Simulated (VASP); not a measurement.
**A VASP 6.6.1 single-point calculation on K2S**

INCAR

```
EDIFF = 1E-7
SIGMA = 0.02
LREAL = .FALSE.
NSW = 0
LASPH = .TRUE.
GGA = PE
LCHARG = .FALSE.
ENCUT = 520
NELM = 51
ISMEAR = -1
NBANDS = 19
PREC = Accurate
ISIF = 2
LWAVE = .FALSE.
IBRION = -1
```

KPOINTS

```
KPOINTS created by Atomic Simulation Environment
0
Gamma
6 6 6
0 0 0
```

POSCAR

```
S  K
 1.0000000000000000
     3.7027570000000001    0.0000000000000000    3.7027570000000001
     0.0000000000000000    3.7027570000000001    3.7027570000000001
     3.7027570000000001    3.7027570000000001   -0.0000000000000000
 S   K
   1   2
Cartesian
 -0.0000000000000000 -0.0000000000000000  0.0000000000000000
  1.8513784999999998  1.8513784999999998  1.8513784999999998
  5.5541355000000010  5.5541355000000010  5.5541355000000010
```

The recommended PBE PAW datasets give the neutral cell 24 valence electrons.

Command

```
mpirun -np 1 vasp_std
```

Standard output (part)

```
|     EEEEEEE  RRRRRR   RRRRRR   OOOOOOO  RRRRRR      ###     ###     ###     |
|     E        R     R  R     R  O     O  R     R     ###     ###     ###     |
|     E        R     R  R     R  O     O  R     R     ###     ###     ###     |
|     EEEEE    RRRRRR   RRRRRR   O     O  RRRRRR       #       #       #      |
|     E        R    R   R    R   O     O  R    R      ###     ###     ###     |
|     EEEEEEE  R     R  R     R  OOOOOOO  R     R     ###     ###     ###     |
|     ERROR: the triple product of the basis vectors is negative exchange     |
|     two basis vectors                                                       |
|       ---->  I REFUSE TO CONTINUE WITH THIS SICK JOB ... BYE!!! <----       |
```

VASP stopped before the first electronic step.

The fault: left-handed cell vectors.

The run took about 0.7 s on one core of a shared host (Intel Xeon Platinum 8488C).
